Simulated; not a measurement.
Equation of state of yttrium, omega (AlB2-type)

Method: DFT, RPBE, plane waves (420 eV) with PAW, scalar-relativistic. The PAW files were generated under PBE, with cores re-solved for the functional.

The cell is scaled uniformly from the relaxed one, with fractional coordinates and shape fixed. Energies are extrapolated to zero smearing, pressures are those at the given smearing. Magnetic state: spin not included.

```tsv
V (Å³/atom)	E − E₀ (meV/atom)	P (GPa)
29.809	62.4	5.69
31.164	25.2	3.47
32.518	5.4	1.58
33.873	0.1	-0.01
35.228	7.1	-1.36
36.583	24.7	-2.50
37.938	51.1	-3.47
```

(1) Fit a third-order Birch-Murnaghan equation.

## Answers

(1) V₀ = 33.74 Å³/atom, B₀ = 37 GPa, B₀′ = 3.1.

Run times: 7 timed runs behind this (RPBE equation of state) needed 2.8 to 5.3 s of wall time each (median 3.2 s), on 2 threads of Intel Xeon Platinum 8259CL (Skylake/Cascade Lake). Shared hosts; development build.
